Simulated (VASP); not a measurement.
# Cu₁₁Au₄: saddle point by the improved dimer method

Cu₁₁Au₄, defect, 15 atoms in the cell. PBE, improved dimer method; PAW potentials Au, Cu (PBE set).

Path: a Cu atom hops into a neighbouring Cu vacancy; Atoms free in the vibrations (from 0): 0, 3, 7, 11, 14.

## Input

INCAR.step1:
```
  ALGO = Normal
  EDIFF = 1E-7
  EDIFFG = -0.005
  ENCUT = 300
  IBRION = 2
  ISIF = 2
  ISMEAR = 1
  ISYM = 0
  KPAR = 8
  LASPH = T
  LCHARG = F
  LREAL = F
  LWAVE = F
  NELM = 100
  NSW = 100
  POTIM = 0.5
  PREC = Accurate
  SIGMA = 0.1
```

INCAR.step2, as INCAR.step1 but for:
```
- EDIFF = 1E-7
- EDIFFG = -0.005
+ EDIFF = 1E-6
+ EDIFFG = -0.02
```

INCAR.step3, as INCAR.step2 but for:
```
- IBRION = 2
- ISIF = 2
- NSW = 100
- POTIM = 0.5
+ IBRION = 44
+ NSW = 600
```

INCAR.step4, as INCAR.step3 but for:
```
- EDIFF = 1E-6
- EDIFFG = -0.02
- IBRION = 44
- NSW = 600
+ EDIFF = 1E-7
+ IBRION = 5
+ NFREE = 2
+ NSW = 1
+ POTIM = 0.015
```

KPOINTS:
```
k-points
0
Gamma
  3 3 3
```

POSCAR.step1:
```
Cu11Au4
1.0
   -3.7400000000      3.7400000000      3.7400000000
    3.7400000000     -3.7400000000      3.7400000000
    3.7400000000      3.7400000000     -3.7400000000
Au Cu
4 11
Direct
    0.0000000000      0.0000000000      0.0000000000
    0.5000000000      0.5000000000      0.0000000000
    0.5000000000      0.0000000000      0.5000000000
    0.0000000000      0.5000000000      0.5000000000
    0.7500000000      0.7500000000      0.5000000000
    0.7500000000      0.2500000000      0.0000000000
    0.2500000000      0.7500000000      0.0000000000
    0.2500000000      0.5000000000      0.2500000000
    0.7500000000      0.0000000000      0.2500000000
    0.7500000000      0.5000000000      0.7500000000
    0.2500000000      0.0000000000      0.7500000000
    0.5000000000      0.2500000000      0.2500000000
    0.0000000000      0.7500000000      0.2500000000
    0.0000000000      0.2500000000      0.7500000000
    0.5000000000      0.7500000000      0.7500000000
```

POSCAR.step2:
```
Cu11Au4
1.0
   -3.7400000000      3.7400000000      3.7400000000
    3.7400000000     -3.7400000000      3.7400000000
    3.7400000000      3.7400000000     -3.7400000000
Au Cu
4 11
Direct
    0.0000000000      0.0000000000      0.0000000000
    0.5000000000      0.5000000000      0.0000000000
    0.5000000000      0.0000000000      0.5000000000
    0.0000000000      0.5000000000      0.5000000000
    0.7500000000      0.7500000000      0.5000000000
    0.7500000000      0.2500000000      0.0000000000
    0.2500000000      0.7500000000      0.0000000000
    0.2500000000      0.2500000000      0.5000000000
    0.7500000000      0.0000000000      0.2500000000
    0.7500000000      0.5000000000      0.7500000000
    0.2500000000      0.0000000000      0.7500000000
    0.5000000000      0.2500000000      0.2500000000
    0.0000000000      0.7500000000      0.2500000000
    0.0000000000      0.2500000000      0.7500000000
    0.5000000000      0.7500000000      0.7500000000
```

POSCAR.step3:
```
Cu11Au4                                 
1.0
   -3.7400000000      3.7400000000      3.7400000000
    3.7400000000     -3.7400000000      3.7400000000
    3.7400000000      3.7400000000     -3.7400000000
Au Cu
4 11
Direct
   -0.0055074616      0.0153760447     -0.0096768036
    0.4886299089      0.5020298294      0.9869335103
    0.4874828864     -0.0069001931      0.4804014638
    0.0004191237      0.5164368830      0.5008752394
    0.7494604324      0.7562936400      0.4916511292
    0.7477117402      0.2570382995      0.9885786976
    0.2470352489      0.7618464027      0.9923728196
    0.2565293449      0.3876605705      0.3737952939
    0.7538343884      1.0098664785      0.2429794023
    0.7555868872      0.5124242482      0.7417151076
    0.2492146912      1.0072434268      0.7392867686
    0.5130072272      0.2605982697      0.2427406046
    0.9968128722      0.7486480468      0.2353040808
    0.9992534153      0.2540437246      0.7342001693
    0.5076680818      0.7683959053      0.7491376696

    0.0017451356     -0.0716841530      0.0734047005
    0.0496023646     -0.0237822490      0.0220768374
   -0.0495929074     -0.0238063028      0.0220656406
   -0.0017372859     -0.0717100450      0.0734190528
   -0.0000144615     -0.0346461737      0.0461761529
    0.0000111267     -0.0608475438      0.0493151933
    0.0000102546     -0.0608517902      0.0461759212
   -0.0000137465      0.6792190366     -0.6787603123
   -0.0000100332     -0.0500778033      0.0596346670
    0.0000055283     -0.0454133261      0.0358635283
   -0.0000091062     -0.0454126420      0.0596353202
   -0.0007588340     -0.0346434457      0.0358810821
   -0.0039058227     -0.0608512328      0.0596144085
    0.0039082680     -0.0608481664      0.0596165479
    0.0007595197     -0.0346441629      0.0358812596
```

POSCAR.step4:
```
Cu11Au4
1.0
   -3.7400000000      3.7400000000      3.7400000000
    3.7400000000     -3.7400000000      3.7400000000
    3.7400000000      3.7400000000     -3.7400000000
Au Cu
4 11
Selective dynamics
Direct
    0.0004457043      0.0013653371      0.9840913283  T T T
    0.4868423125      0.5018508306      0.9843187938  F F F
    0.4868635221      0.0020894378      0.4845647972  F F F
    0.0002683952      0.5159339240      0.4986509579  T T T
    0.7265840187      0.7444522024      0.4816341582  F F F
    0.7746296880      0.2773932006      0.9969485677  F F F
    0.2323980467      0.7372267184      0.9948154508  F F F
    0.3082736398      0.4126116473      0.3951291439  T T T
    0.7744948403      0.0140762604      0.2599005418  F F F
    0.7267062532      0.4992862055      0.7271582782  F F F
    0.2322837797      0.0120433526      0.7199019301  F F F
    0.5061203037      0.2208299668      0.2034745375  T T T
    0.9925064385      0.7546968151      0.2372849204  F F F
    0.9924728702      0.2546551544      0.7372710048  F F F
    0.5062489741      0.8024905237      0.7851507423  T T T
```

POSCAR.step5:
```
Cu11Au4
1.0
   -3.7400000000      3.7400000000      3.7400000000
    3.7400000000     -3.7400000000      3.7400000000
    3.7400000000      3.7400000000     -3.7400000000
Au Cu
4 11
Selective dynamics
Direct
    0.0083541671      0.0083544175      0.0167099689  T T T
    0.4916457942      0.4916458869      0.9832903252  F F F
    0.4916446269      0.0083552894      0.5000005338  F F F
    0.0083557403      0.4916452107      0.5000003620  T T T
    0.7499999391      0.7499999341      0.4999999347  F F F
    0.7499999299      0.2499997805      0.9999996621  F F F
    0.2499998770      0.7499997505      0.9999996839  F F F
    0.2549617812      0.5041468990      0.2508148740  T T T
    0.7466677126      0.9958535477      0.2508143627  F F F
    0.7533323437      0.5041461913      0.7491853931  F F F
    0.2450383180      0.9958528530      0.7491849066  F F F
    0.5041461866      0.2549611012      0.2508148583  T T T
    0.9958545135      0.7466684346      0.2508144804  F F F
    0.9958537451      0.2450390901      0.7491851671  F F F
    0.5041453247      0.7533316135      0.7491854872  T T T
```

Commands (each step's output is kept before the next begins):
```
cat potpaw_PBE.64/Au/POTCAR potpaw_PBE.64/Cu/POTCAR > POTCAR
cp INCAR.step1 INCAR
cp POSCAR.step1 POSCAR
mpirun -np 8 vasp_std > vasp.out
cp INCAR.step2 INCAR
cp POSCAR.step2 POSCAR
mpirun -np 8 vasp_std > vasp.out
# the block under the positions in POSCAR is the starting axis: the straight line between the two relaxed ends
cp INCAR.step3 INCAR
cp POSCAR.step3 POSCAR
mpirun -np 8 vasp_std > vasp.out
# POSCAR: the saddle point
cp INCAR.step4 INCAR
cp POSCAR.step4 POSCAR
mpirun -np 8 vasp_std > vasp.out
# POSCAR: the relaxed minimum
cp POSCAR.step5 POSCAR
mpirun -np 8 vasp_std > vasp.out
```

## Result

- Barrier (eV): 0.675
- Barrier with zero-point energies (eV): 0.673
- Imaginary frequency (cm⁻¹): 58
- Imaginary modes at the saddle: 1
- Attempt frequency (THz): 2.2
- Force evaluations of the dimer: 57
- Largest force left (eV/Å): 0.0165

Vibrations (cm⁻¹; a negative value is imaginary):

| Mode | Minimum | Saddle |
|---|---|---|
| 1 | 196 | 254 |
| 2 | 195 | 209 |
| 3 | 180 | 193 |
| 4 | 175 | 174 |
| 5 | 173 | 170 |
| 6 | 171 | 166 |
| 7 | 136 | 142 |
| 8 | 126 | 136 |
| 9 | 117 | 113 |
| 10 | 114 | 109 |
| 11 | 111 | 107 |
| 12 | 109 | 99 |
| 13 | 104 | 87 |
| 14 | 88 | 73 |
| 15 | 67 | -58 |

Harmonic rate, classical:

| Temperature (K) | Jumps per second |
|---|---|
| 300 | 10 |
| 600 | 4.7e+06 |
| 900 | 3.7e+08 |

The cell is AuCu3 (16 atoms) with one Cu atom missing.

Limits: the cell holds 15 atoms, so the vacancy or interstitial meets its own images and the barrier isn't that of a lone defect; the attempt frequency counts five atoms alone, the hopping one and four around it, while all others are held.

VASP 6.6.1 took 1665 s on 8 cores (Intel Xeon 6975P-C (Granite Rapids)), a shared host.
